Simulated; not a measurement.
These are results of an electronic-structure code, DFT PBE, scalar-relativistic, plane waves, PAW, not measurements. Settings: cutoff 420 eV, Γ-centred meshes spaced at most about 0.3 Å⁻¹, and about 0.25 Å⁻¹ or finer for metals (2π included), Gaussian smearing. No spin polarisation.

These are static total energies at zero pressure.

Two forms of MgBe3S were relaxed alike.

A.

Space group P31m (No. 157). a = 3.877 Å, b = 3.877 Å, c = 6.212 Å, α = 90.00°, β = 90.00°, γ = 120.00°
```csv
atom,site,symmetry,x,y,z
Mg,1a,3.m,0.0000,0.0000,0.3397
Be,3c,..m,0.3390,0.0000,0.9889
S,1a,3.m,0.0000,0.0000,0.7244
```

B.

Space group Pmc2_1 (No. 26). a = 3.168 Å, b = 4.804 Å, c = 8.466 Å, α = 90.00°, β = 90.00°, γ = 90.00°
```csv
atom,site,symmetry,x,y,z
Mg,2a,m..,0.0000,0.7891,0.2387
Be,2b,m..,0.5000,0.0180,0.9857
Be,2b,m..,0.5000,0.2360,0.2432
Be,2a,m..,0.0000,0.3259,0.0612
S,2b,m..,0.5000,0.5892,0.9706
```

Question: Which form is favoured at zero pressure, and by what margin per atom?

Answer: A is lower, by 34 meV/atom. A has space group P31m (No. 157), 16.2 Å³/atom and no gap on its mesh; B has space group Pmc2_1 (No. 26), 12.9 Å³/atom and no gap. Counting Be or Mg atoms around S (for each partner element, those within 1.25 times its shortest distance or 1.15 times the sum of covalent radii, where it is the nearest in units of that sum or under 1.3), A has S 4 and B has S 8. The lower one is the more open, so pressure narrows the difference. Even the lower one lies +0.04 eV/atom against the reference forms of the elements (uncorrected), so neither is stable at this level. In A, Mg is surrounded by 1 S at 2.39 Å and 3 Be at 2.54 Å; around Be lie 1 S at 2.10 Å, 6 Be at 2.22–2.28 Å and 1 Mg at 2.54 Å; S is surrounded by 3 Be at 2.10 Å and 1 Mg at 2.39 Å. In B, Mg has 11 Be at 2.67–3.09 Å, 2 S at 2.93 Å and 2 S at 3.11 Å; around Be on its first site lie 1 S at 2.06 Å, 4 Be at 2.26–2.42 Å, 1 S at 2.75 Å and 4 Mg at 2.78–2.88 Å; S is surrounded by 4 Be at 2.06–2.17 Å, 2 Be at 2.75–2.86 Å, 2 Mg at 2.93 Å and 2 Mg at 3.11 Å; 2 more sites not described. Origin: A, invented; B, invented, then shaken at random and relaxed again.

Cells relaxed within their symmetry can be saddle points.
